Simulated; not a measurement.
Cu Kα1 powder pattern (kinematic, no thermal factors).
```
2θ (°)  relative intensity
 36.51                  93
 42.40                  49
 42.42                 100
 43.78                   1
 61.53                  54
 61.55                  28
 73.71                  10
 73.73                  22
 77.59                  25
```

The pattern is computed from a structure relaxed with DFT PBE, scalar-relativistic, plane waves, PAW. No spin polarisation. Its elements are N, O, Ti.

Give the structure.

Ti4N3O.
Space group P4/mmm (No. 123). a = 3.011 Å, b = 3.011 Å, c = 8.520 Å, α = 90.00°, β = 90.00°, γ = 90.00°
```csv
atom,site,symmetry,x,y,z
Ti,1a,4/mmm,0.0000,0.0000,0.0000
Ti,2h,4mm,0.5000,0.5000,0.2599
Ti,1b,4/mmm,0.0000,0.0000,0.5000
N,2g,4mm,0.0000,0.0000,0.2483
N,1d,4/mmm,0.5000,0.5000,0.5000
O,1c,4/mmm,0.5000,0.5000,0.0000
```

A pattern alone doesn't exclude other cells with like lines; this is the one computed.

The cell was found from a structure generator's guess, not taken from experiment.

Wall-clock times with 8 atoms in the input, where recorded: PBE single point, 2.4 min; PBE cell relaxation, 3 min. They ran on one thread of Intel Xeon at 2.7 GHz. The times give a sense of scale, and aren't a controlled comparison. The hosts were shared with other jobs. The program was a development build.
